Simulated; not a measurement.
All numbers below come from DFT PBE, scalar-relativistic, plane waves, PAW. All cells share a 420 eV cutoff and Γ-centred k meshes spaced at most about 0.3 Å⁻¹ (about 0.25 or finer for metals, 2π included). No spin polarisation.

These are static total energies at zero pressure.

Two forms of Ta3W2 were relaxed alike.

A.

```
Ta W
1.0
     0.00000    2.32260   11.48142
     1.62103    0.00000   11.48142
     1.62103    2.32260    0.00000
Ta W
3 2
Direct
  0.89606 0.89606 0.10394
  0.50000 0.50000 0.50000
  0.10394 0.10394 0.89606
  0.70278 0.70278 0.29723
  0.29723 0.29723 0.70278
```

B.

```
Ta W
1.0
     0.00000    2.32677   11.42021
     1.62485    0.00000   11.42021
     1.62485    2.32677    0.00000
Ta W
3 2
Direct
  0.00000 0.00000 0.00000
  0.19764 0.19764 0.80236
  0.80236 0.80236 0.19764
  0.59901 0.59901 0.40099
  0.40099 0.40099 0.59901
```

Question: Which is lower in energy, and by how much?

Answer: B is lower, by 13 meV/atom. A has Ta and W ordered on bcc sites, space group Fmmm (No. 69), 17.3 Å³/atom and no gap on its mesh; B has Ta and W ordered on bcc sites, space group Fmmm (No. 69), 17.3 Å³/atom and no gap. In A, around Ta on a site of symmetry mm2 lie 2 W at 2.79 Å, 6 Ta at 2.83–2.89 Å, 4 Ta at 3.24–3.33 Å and 2 W at 3.25 Å; around Ta on a site of symmetry mmm lie 8 Ta at 2.83–2.89 Å and 6 Ta at 3.24–3.33 Å; around W lie 6 W at 2.71–2.83 Å, 2 Ta at 2.79 Å, 4 W at 3.18–3.24 Å and 2 Ta at 3.25 Å. In B, Ta on a site of symmetry mmm is surrounded by 4 W at 2.78 Å, 4 Ta at 2.84 Å, 4 W at 3.24 Å and 2 Ta at 3.25 Å; Ta on a site of symmetry mm2 has 2 W at 2.78 Å, 6 Ta at 2.84–2.89 Å, 2 W at 3.24 Å and 4 Ta at 3.25–3.34 Å; around W lie 4 Ta at 2.78 Å, 4 W at 2.84 Å, 4 Ta at 3.24 Å and 2 W at 3.25 Å. Both come from invented guesses. Shaken at random and relaxed again, A came back. Shaken at random and relaxed again, B came back. Checks on A: no imaginary mode at Γ (other wave vectors untested).

For metals, differences of a few meV/atom aren't resolved. Spin–orbit coupling, which can matter for Ta and W, is left out.
